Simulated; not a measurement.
Free-standing sheet of LaIBr, relaxed with PBE+D3(BJ):

```yaml
crystal:
  lattice:
    - [4.17048, 0.00000, 0.00000]
    - [-2.08524, 3.61174, 0.00000]
    - [0.00000, 0.00000, 32.00000]
  periodic: [true, true, false]
  atoms:
    - { symbol: La, position: [0.00000, 0.00000, 0.50286] }
    - { symbol: Br, position: [0.33333, 0.66667, 0.56185] }
    - { symbol: I, position: [0.33333, 0.66667, 0.43530] }
```

All runs: unnamed code, plane waves and PAW. First level: PBE+D3(BJ), scalar-relativistic. Plane waves to 420 eV, a k mesh through Γ of 12×12×1 on the computed 3-atom cell and Gaussian smearing (0.02 eV); collinear spin with starting moments 0.4 0.0 0.0 μB. The sheet is isolated along c (Coulomb cut-off).

```json
{
 "Band gap on the sampled k points": "0.47 eV",
 "Least direct gap": "0.88 eV",
 "Ionisation potential from the Kohn-Sham band edge": "4.05 eV (top face), 3.97 eV (bottom face)",
 "Electron affinity from the Kohn-Sham band edge": "3.58 eV (top face), 3.50 eV (bottom face)",
 "Nature of the gap": "between opposite spins; within one spin it is 0.75 eV (up) and 3.16 eV (down) at most",
 "Moment": "1.00 μB per cell"
}
```

Q: What does PBE+D3(BJ) with spin-orbit coupling give at the same atoms (12×12×1 mesh, 420 eV, moments along c)?

A: Band gap on the sampled k points 0.45 eV; least direct gap 0.88 eV; ionisation potential from the Kohn-Sham band edge 4.03 eV (top face), 3.94 eV (bottom face); electron affinity from the Kohn-Sham band edge 3.58 eV (top face), 3.48 eV (bottom face).

The easy axis wasn't searched, and levels with spin-orbit coupling depend on the moments' direction.

Empty f levels come out too low without a Hubbard U and can form the conduction band's edge or flat bands above it. The sheet is a generated trial structure of the 1H type, which may not exist. Gaps are read on the k points sampled, so a band crossing between them can be missed.

Wall-clock times with 3 atoms in the input: PBE+D3(BJ) single point, 73 s; PBE+D3(BJ) single point with spin-orbit coupling, 3.5 min. They ran on 4 threads of Arm Neoverse V1. Launch command: `dft run input.yaml --threads 4 --pin off --max-ram 10240MiB --backend cpu --events-out ev --progress --plain --runs-dir out`. The times give a sense of scale, and aren't a controlled comparison. The hosts were shared, so the times are rough. The program was a development build.
